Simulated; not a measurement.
# Two self-consistent states of FeO, rocksalt type

Aim: solve FeO, rocksalt type (a borrowed structure type, volume estimated) from each of its saved states, at one geometry and mesh, and see which is lowest and how they differ.

All numbers below are computed with an electronic-structure code (DFT, PBE, with U_eff = 5.3 eV on Fe d, plane waves, PAW).

## Step 1: The cell

The structure is cubic, space group Fm-3m (No. 225). The conventional cell has a = 4.436 Å, b = 4.436 Å, c = 4.436 Å, α = 90.00°, β = 90.00°, γ = 90.00°. Around Fe (site symmetry m-3m) lie 6 O at 2.22 Å. O (site symmetry m-3m) has 6 Fe at 2.22 Å as nearest neighbours.

Its coordinates follow in the input file.

The states: A, Fe1 up, Fe2 down (collinear spin); B, Fe1 up, Fe2 up (collinear spin). Each run reads its own saved solution as saved_state.

## Step 2: Run from state A

Input file input.yaml:

```yaml
crystal:
  lattice:
    - [4.4356819, 2.21784095, 2.21784095]
    - [2.21784095, 4.4356819, 2.21784095]
    - [2.21784095, 2.21784095, 4.4356819]
  symmetry: { detect: false, time_reversal: true }
  atoms:
    - { symbol: Fe, position: [0.0, 0.0, 0.0], spin: 4.0 }
    - { symbol: Fe, position: [0.5, 0.5, 0.5], spin: -4.0 }
    - { symbol: O, position: [0.25, 0.25, 0.25] }
    - { symbol: O, position: [0.75, 0.75, 0.75] }
kpoints:
  mp_grid: { grid: [7, 7, 7], shift: [0, 0, 0] }
  band_path:
    path:
      - [0.0, 0.0, 0.0]
      - [0.5, 1.0, 0.5]
      - [0.875, 1.25, 0.875]
      - [1.125, 1.125, 0.75]
      - [0.0, 0.0, 0.0]
      - [1.0, 1.0, 1.0]
      - [1.0, 1.25, 0.75]
      - [0.5, 1.0, 0.5]
    npoints: 8
magnetization:
  spin_polarized: true
scf:
  occupations: { method: fermi_dirac }
  lower_state_search: "off"
  max_iter: 200
hamiltonian:
  pseudopotentials: { kind: paw }
  xc: pbe
  hubbard:
    projectors: all-electron-ortho-atomic
    sites: [{ species: Fe, l: d, u_eff: 5.3 }]
basis:
  ecutwfc: 420
  fft_grid_basis: typed
output:
  forces: true
  stress: true
  eigenvalues: true
  bader: true
  populations: true
  elf: true
  write_potential: true
  volumetric_format: npy
  dos:
    e_range: [-12, 8]
    de: 0.05
    projected: { site_lists: { Fe: [Fe], O: [O] } }
checkpoint:
  read: saved_state
```

## Step 4: Run from state B

Changes to input.yaml since step 2:

```diff
@@ -5,21 +5,10 @@
     - [2.21784095, 2.21784095, 4.4356819]
-  symmetry: { detect: false, time_reversal: true }
   atoms:
     - { symbol: Fe, position: [0.0, 0.0, 0.0], spin: 4.0 }
-    - { symbol: Fe, position: [0.5, 0.5, 0.5], spin: -4.0 }
+    - { symbol: Fe, position: [0.5, 0.5, 0.5], spin: 4.0 }
     - { symbol: O, position: [0.25, 0.25, 0.25] }
     - { symbol: O, position: [0.75, 0.75, 0.75] }
+  symmetry: { detect: false, time_reversal: true }
 kpoints:
   mp_grid: { grid: [7, 7, 7], shift: [0, 0, 0] }
-  band_path:
-    path:
-      - [0.0, 0.0, 0.0]
-      - [0.5, 1.0, 0.5]
-      - [0.875, 1.25, 0.875]
-      - [1.125, 1.125, 0.75]
-      - [0.0, 0.0, 0.0]
-      - [1.0, 1.0, 1.0]
-      - [1.0, 1.25, 0.75]
-      - [0.5, 1.0, 0.5]
-    npoints: 8
 magnetization:
```

(Steps that only read results are left out.)

Before running it: what results should come out? Wanted: for each run, free energy; largest site moment; size of the net moment; gap; pressure; largest force.

As calculated:

```
state  free energy (meV/atom)  largest site moment (μB)  size of the net moment (μB/cell)  gap (eV)  pressure (GPa)  largest force (eV/Å)  SCF cycles
    A                     0.0                      3.50                              0.00      1.89            -2.1                  0.26          11
    B                    15.3                      3.54                              8.00      0.83            -1.1                  0.29          12
```

What this shows: State A lies lowest, 15.3 meV per atom under state B. Gaps that take in a band path and gaps read on the mesh alone aren't sampled alike. At the same volume their pressures differ by 1.0 GPa. Every run converged, so convergence alone does not show that a state is the lowest.

Caveats: gaps of Fe, Co and Ni magnets can come out low on these datasets.

Of two timed runs behind this (inputs of 4 atoms), the shorter took 3 min of wall time and the longer 3.9 min, on one thread (processor not recorded). The program was a development build.
